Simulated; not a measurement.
An O vacancy in spinel MgGa2O4, 55 atoms, charge 0

Computed with DFT, PBEsol, PAW, plane waves.

Command:

```sh
dft run in.yaml --threads 8 --pin off --max-ram 118750MiB --runs-dir r --events-out ev --progress --plain --backend cuda --devices 0, --max-vram 170GiB
```

The input less its lattice and atoms:

```yaml
crystal:
  symmetry: { detect: false }
kpoints:
  mp_grid: { grid: [1, 1, 1], shift: [0.25, 0.25, 0.25] }
hamiltonian:
  xc: pbesol
scf:
  occupations: { method: fermi_dirac, width: 0.01 }
relax:
  f_tol: 0.03
  max_steps: 80
  escape_saddle: false
  adjacent_minimum: "off"
output:
  forces: true
  eigenvalues: true
  populations: true
```

Start:

```
Mg Ga O
1.0
     8.35997    0.00000    0.00000
     0.00000    8.35997    0.00000
     0.00000    0.00000    8.35997
Mg Ga O
8 16 31
Cartesian
  7.3352 3.1285 3.1440
  3.1435 7.3048 3.1359
  3.1442 3.0985 7.3060
  1.0318 1.0423 1.0692
  7.2950 7.3273 7.3087
  5.2096 5.2042 1.0378
  5.2245 1.0528 5.2468
  1.0682 5.2226 5.2136
  4.1506 8.3272 8.3455
  6.2395 2.0804 8.3548
  6.2994 8.3259 2.0689
  8.3593 4.2000 8.3408
  2.0876 6.2556 0.0216
  0.0271 8.3416 4.1717
  4.1797 4.1424 4.2005
  2.0712 2.1024 4.1941
  2.0876 4.1729 2.1073
  4.1977 2.0814 2.0864
  6.2677 6.2742 4.2092
  2.1000 0.0434 6.2932
  6.2530 4.1718 6.2388
  8.3418 6.2626 2.0930
  0.0220 2.0770 6.2637
  4.2041 6.2595 6.2893
  4.2553 0.1131 1.9894
  6.1552 1.9929 2.0485
  4.2543 2.0156 0.1328
  6.1750 0.0810 0.0660
  0.1032 4.2732 2.0191
  1.9842 6.1908 1.9831
  0.1093 6.1878 0.1084
  2.0323 4.2874 0.1110
  0.0827 0.1097 6.1852
  1.9843 2.0347 6.1637
  0.0852 1.9728 4.2111
  1.9812 0.1020 4.2773
  2.1922 2.1716 2.2390
  4.0726 2.2000 4.0692
  2.1959 4.0787 4.0976
  4.2551 4.2719 6.1809
  6.1777 6.1867 6.1853
  4.2736 6.1853 4.3008
  6.1566 4.2620 4.2141
  6.3295 6.3518 2.2105
  8.2800 8.2533 2.1922
  8.2805 6.3562 4.0929
  6.3594 8.2762 4.1052
  6.3287 2.2178 6.3584
  8.2514 4.0779 6.3641
  8.2783 2.1694 8.2340
  6.3884 4.0982 8.2675
  2.1670 6.3511 6.4221
  4.0922 8.2810 6.3962
  4.0830 6.3644 8.2816
  2.1613 8.2709 8.2678
```

Steps:

```tsv
step	energy less the first (eV)	largest force component (eV/Å)
start	0.000	0.832
1	-0.330	0.394
2	-0.469	0.090
3	-0.473	0.043
4	-0.473	0.031
5	-0.474	0.024
```

A structure on the way, about -0.33 eV from the start:

```xyz
55
Lattice="8.3600 0.0000 0.0000 0.0000 8.3600 0.0000 0.0000 0.0000 8.3600" Properties=species:S:1:pos:R:3 pbc="T T T"
Mg    7.3354    3.1374    3.1476
Mg    3.1470    7.3156    3.1353
Mg    3.1420    3.1142    7.2972
Mg    1.0324    1.0322    1.0659
Mg    7.2965    7.3231    7.3079
Mg    5.1741    5.1851    1.0905
Mg    5.2286    1.0363    5.2380
Mg    1.0566    5.2292    5.2126
Ga    4.1644    8.3366    0.0016
Ga    6.2518    2.0900    8.3549
Ga    6.2821    8.3444    2.0812
Ga    8.3427    4.1896    8.3461
Ga    2.0825    6.2557    0.0063
Ga    0.0205    8.3522    4.1745
Ga    4.1805    4.1539    4.1633
Ga    2.0753    2.0954    4.1775
Ga    2.1247    4.1760    2.0882
Ga    4.1960    2.1048    2.0861
Ga    6.2610    6.2770    4.1964
Ga    2.0915    0.0176    6.2929
Ga    6.2645    4.1593    6.2672
Ga    8.3544    6.2543    2.0883
Ga    0.0130    2.0802    6.2871
Ga    4.1902    6.2561    6.2858
O     4.2573    0.1266    1.9959
O     6.1684    2.0051    2.0234
O     4.2693    2.0210    0.1127
O     6.1827    0.0947    0.0820
O     0.1295    4.2645    2.0136
O     1.9989    6.1944    1.9816
O     0.0926    6.1749    0.1005
O     2.0063    4.2793    0.0895
O     0.0814    0.1109    6.1842
O     1.9872    2.0131    6.1606
O     0.0857    1.9881    4.2508
O     1.9861    0.0921    4.2876
O     2.1852    2.1748    2.2121
O     4.0796    2.1946    4.0844
O     2.1869    4.0829    4.0897
O     4.2697    4.2667    6.1549
O     6.1716    6.1708    6.1812
O     4.2690    6.1897    4.2985
O     6.1668    4.2700    4.2522
O     6.3414    6.3632    2.1950
O     8.2617    8.2476    2.1871
O     8.2682    6.3639    4.0877
O     6.3649    8.2652    4.1009
O     6.3313    2.1984    6.3634
O     8.2591    4.0801    6.3633
O     8.2727    2.1708    8.2597
O     6.3615    4.1015    8.2977
O     2.1711    6.3497    6.3987
O     4.0846    8.2777    6.3979
O     4.0904    6.3616    8.2881
O     2.1773    8.2744    8.2682
```

End:

```xyz
55
Lattice="8.3600 0.0000 0.0000 0.0000 8.3600 0.0000 0.0000 0.0000 8.3600" Properties=species:S:1:pos:R:3 pbc="T T T"
Mg    7.3354    3.1411    3.1347
Mg    3.1396    7.3367    3.1354
Mg    3.1370    3.1378    7.3006
Mg    1.0373    1.0388    1.0491
Mg    7.3047    7.3058    7.3272
Mg    5.1744    5.1752    1.0971
Mg    5.2265    1.0387    5.2353
Mg    1.0375    5.2272    5.2351
Ga    4.1769    0.0004    0.0121
Ga    6.2680    2.0911    0.0047
Ga    6.2596    8.3587    2.0942
Ga    8.3596    4.1779    0.0124
Ga    2.0895    6.2697    0.0042
Ga    8.3531    8.3542    4.1865
Ga    4.1759    4.1772    4.1471
Ga    2.0810    2.0825    4.1888
Ga    2.1468    4.1817    2.0919
Ga    4.1796    2.1442    2.0927
Ga    6.2665    6.2679    4.1808
Ga    2.0848    8.3560    6.2771
Ga    6.2618    4.1790    6.2755
Ga    8.3581    6.2602    2.0945
Ga    8.3546    2.0858    6.2773
Ga    4.1778    6.2627    6.2754
O     4.2716    0.1275    2.0005
O     6.1821    2.0103    1.9998
O     4.2761    2.0075    0.0878
O     6.1703    0.0958    0.0997
O     0.1273    4.2726    2.0004
O     2.0088    6.1841    1.9996
O     0.0952    6.1718    0.0996
O     2.0060    4.2769    0.0874
O     0.0851    0.0862    6.1848
O     1.9879    1.9896    6.1834
O     0.0868    1.9887    4.2824
O     1.9867    0.0881    4.2827
O     2.1761    2.1764    2.1978
O     4.0765    2.1783    4.0991
O     2.1780    4.0781    4.0989
O     4.2719    4.2728    6.1529
O     6.1704    6.1720    6.1755
O     4.2724    6.1781    4.2628
O     6.1765    4.2730    4.2627
O     6.3481    6.3485    2.1842
O     8.2556    8.2566    2.1856
O     8.2610    6.3596    4.0882
O     6.3590    8.2620    4.0883
O     6.3608    2.1862    6.3702
O     8.2568    4.0847    6.3737
O     8.2631    2.1850    8.2723
O     6.3497    4.0892    8.2850
O     2.1854    6.3616    6.3698
O     4.0830    8.2581    6.3735
O     4.0880    6.3501    8.2850
O     2.1841    8.2646    8.2721
```

Self-consistency was reached.

Time: 3.5 s of wall time on one NVIDIA GB200 with 8 processor threads, on a host shared with other runs; peak host memory 1.8 GiB.

(1) How much energy did the relaxation gain, and which atom moved most?

## Answers

(1) 0.47 eV in 5 steps, from a start with small random displacements; atom 6 (Mg) moved 0.07 Å, the median atom 0.03 Å (drift of the whole cell removed).
